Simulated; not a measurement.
Level of theory: DFT PBE, scalar-relativistic, plane waves, PAW. Settings: cutoff 420 eV, Γ-centred meshes spaced at most about 0.3 Å⁻¹, and about 0.25 Å⁻¹ or finer for metals (2π included), Gaussian smearing. No spin polarisation.

Each guess is relaxed in cell and atoms at zero pressure, on a coarse mesh first where it starts far from rest and then on a converged one. The steps can't lower the symmetry of the start, but it can rise. Energies are static (0 K, no zero-point motion).

Two unrelaxed guesses for InSbSeS2:

A.

```xyz
5
Lattice="4.8297 0.0000 0.0000 0.0000 4.8297 0.0000 0.0000 0.0000 4.8402" Properties=species:S:1:pos:R:3 pbc="T T T"
In    2.4148    2.4148    2.4201
Sb    0.0000    0.0000    0.0000
Se    2.4148    2.4148    0.0000
S     2.4148    0.0000    2.4201
S     0.0000    2.4148    2.4201
```

B.

```xyz
5
Lattice="4.8733 0.0000 0.0000 0.0000 4.9242 0.0000 0.0000 0.0000 4.8976" Properties=species:S:1:pos:R:3 pbc="T T T"
In    2.4366    2.4621    2.5042
Sb    0.0000    0.0000    0.0218
Se    2.4366    0.0000    2.3564
S     0.0000    2.4621    2.4725
S     2.4366    2.4621    4.8890
```

Problem. Do they relax into the same structure? If not, which is lower?

Solution. No. B ends lower, by 0.52 eV/atom. A: P4/mmm at 22.6 Å³/atom → P4/mmm at 25.9 Å³/atom; B: Pmm2 at 23.5 Å³/atom → Pmm2 at 28.0 Å³/atom. Counting S or Se atoms around In and Sb (for each partner element, those within 1.25 times its shortest distance or 1.15 times the sum of covalent radii, where it is the nearest in units of that sum or under 1.3; the shortest distance is added where it exceeds 1.18 times the sum of covalent radii), the end of A has In 6, Sb 4 from 3.5 Å and the end of B has In 5, Sb 4. End of A. Conventional cell: a = 4.923 Å, c = 5.348 Å. In has 4 S at 2.46 Å and 2 Se at 2.67 Å; Sb has 4 Se at 3.48 Å and 8 S at 3.63 Å; around Se lie 2 In at 2.67 Å and 4 Sb at 3.48 Å; around S lie 2 In at 2.46 Å, 4 S at 3.48 Å, 4 Sb at 3.63 Å and 4 Se at 3.63 Å. End of B. Conventional cell: a = 4.306 Å, b = 5.153 Å, c = 6.302 Å. In has 1 S at 2.38 Å, 2 S at 2.62 Å and 2 Se at 2.75 Å; Sb has 2 Se at 2.75 Å and 2 S at 2.83 Å; around Se lie 2 Sb at 2.75 Å, 2 In at 2.75 Å and 4 S at 3.40 Å; S on its first site is surrounded by 2 In at 2.62 Å, 2 Sb at 2.83 Å, 2 S at 3.25 Å and 4 Se at 3.40 Å; 1 more site not described.

Ends held by symmetry can be saddle points. Neither end is the lowest form computed: that has space group P3m1 (No. 156) and lies 163 meV/atom below the better end. Weakly bound directions are ill-defined at this level, which has no dispersion term (Pmm2), and this can change margins and order among such cells. These runs have no spin–orbit coupling, which can matter for Sb. Some candidate types were left out of the draw beforehand, so a known form may be missing.
